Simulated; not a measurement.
Theory: DFT PBE, scalar-relativistic, plane waves, PAW. Settings: cutoff 420 eV, Γ-centred meshes spaced at most about 0.3 Å⁻¹, and about 0.25 Å⁻¹ or finer for metals (2π included), Gaussian smearing. No spin polarisation.

All energies are static (0 K, no zero-point motion).

**Question.** Which of these relaxed structures of Zr2Cl is the lowest in energy?
A.

```cif
data_structure
_symmetry_space_group_name_H-M 'P6_3/mmc'
_symmetry_Int_Tables_number 194
_cell_length_a 3.3056
_cell_length_b 3.3056
_cell_length_c 13.0005
_cell_angle_alpha 90.000
_cell_angle_beta 90.000
_cell_angle_gamma 120.000
_cell_volume 123.02
loop_
_atom_site_label
_atom_site_type_symbol
_atom_site_symmetry_multiplicity
_atom_site_Wyckoff_symbol
_atom_site_fract_x
_atom_site_fract_y
_atom_site_fract_z
_atom_site_occupancy
Zr1 Zr 4 f 0.33333 0.66667 0.40371 1
Cl1 Cl 2 b 0.00000 0.00000 0.25000 1
```

B.

```cif
data_structure
_symmetry_space_group_name_H-M 'P6_3/mmc'
_symmetry_Int_Tables_number 194
_cell_length_a 3.2887
_cell_length_b 3.2887
_cell_length_c 13.0883
_cell_angle_alpha 90.000
_cell_angle_beta 90.000
_cell_angle_gamma 120.000
_cell_volume 122.59
loop_
_atom_site_label
_atom_site_type_symbol
_atom_site_symmetry_multiplicity
_atom_site_Wyckoff_symbol
_atom_site_fract_x
_atom_site_fract_y
_atom_site_fract_z
_atom_site_occupancy
Zr1 Zr 4 f 0.33333 0.66667 0.59496 1
Cl1 Cl 2 c 0.33333 0.66667 0.25000 1
```

C.

```cif
data_structure
_symmetry_space_group_name_H-M 'Pmma'
_symmetry_Int_Tables_number 51
_cell_length_a 3.1493
_cell_length_b 6.0472
_cell_length_c 10.5969
_cell_angle_alpha 90.000
_cell_angle_beta 90.000
_cell_angle_gamma 90.000
_cell_volume 201.81
loop_
_atom_site_label
_atom_site_type_symbol
_atom_site_symmetry_multiplicity
_atom_site_Wyckoff_symbol
_atom_site_fract_x
_atom_site_fract_y
_atom_site_fract_z
_atom_site_occupancy
Zr1 Zr 4 k 0.25000 0.24709 0.11940 1
Cl1 Cl 2 f 0.25000 0.50000 0.30989 1
```

**Answer.** B. The next of these, A, lies 56 meV/atom higher. Forms: B anti-2H molybdenite type, P6_3/mmc; A P6_3/mmc; C Pmma. Counting Cl atoms around Zr (those within 1.25 times the shortest such distance or 1.15 times the sum of covalent radii, 1.27 where that leaves under three): B has Zr 3; A has Zr 3; C has Zr 1. All come from invented guesses. The lowest form computed isn't among them: it has space group R-3m (No. 166), 24.5 Å³/atom and lies 202 meV/atom below the best shown.

Weakly bound directions are ill-defined at this level, which has no dispersion term (Pmma), and this can change margins and order among such cells. Cells relaxed within their symmetry can be saddle points. Some candidate types were left out of the draw beforehand, so a known form may be missing.
